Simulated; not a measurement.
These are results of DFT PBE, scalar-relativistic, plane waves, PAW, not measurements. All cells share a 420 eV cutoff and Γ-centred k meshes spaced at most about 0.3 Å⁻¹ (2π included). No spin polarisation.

These are static total energies at zero pressure.

Compare these two cells of BeCdS₄, each relaxed at this level.

A.

```
CELL_PARAMETERS angstrom
-2.09312 3.39207 4.27851
2.09312 -3.39207 4.27851
2.09312 3.39207 -4.27851
ATOMIC_POSITIONS crystal
Be 0.00000 0.00000 0.00000
Cd 0.50000 0.00000 0.50000
S 0.68977 0.55752 0.44674
S 0.11077 0.24302 0.55326
S 0.88923 0.44248 0.13225
S 0.31023 0.75698 0.86775
```

B.

```
CELL_PARAMETERS angstrom
2.52099 -4.21187 0.00000
2.52099 4.21187 0.00000
0.00000 0.00000 6.44281
ATOMIC_POSITIONS crystal
Be 0.50000 0.50000 0.50000
Cd 0.00000 0.00000 0.00000
S 0.81691 0.55697 0.73765
S 0.18309 0.44303 0.73765
S 0.44303 0.18309 0.26235
S 0.55697 0.81691 0.26235
```

Problem. Which form is favoured at zero pressure, and by what margin per atom?

Solution. A is lower, by 34 meV/atom. A has space group I222 (No. 23), 20.3 Å³/atom and a gap of 1.31 eV on its mesh; B has space group C222 (No. 21), 22.8 Å³/atom and a gap of 0.74 eV. A and B both hold S–S pairs. In A, Be has 4 S at 2.20 Å; Cd is surrounded by 4 S at 2.58 Å; S has 1 S at 2.16 Å, 1 Be at 2.20 Å and 1 Cd at 2.58 Å. In B, around Be lie 4 S at 2.11 Å; Cd is surrounded by 4 S at 2.56 Å; S is surrounded by 1 Be at 2.11 Å, 1 S at 2.12 Å and 1 Cd at 2.56 Å. Both come from invented guesses. The lowest form computed isn't among them: it has Be and Cd ordered on pyrite sites, space group P2_1/c (No. 14), 17.7 Å³/atom and lies 12 meV/atom below the best shown.

Weakly bound directions are ill-defined at this level, which has no dispersion term (I222), and this can change margins and order among such cells. Kohn–Sham gaps at this level usually fall short of measured ones. Cells relaxed within their symmetry can be saddle points. Some candidate types were left out of the draw beforehand, so a known form may be missing.
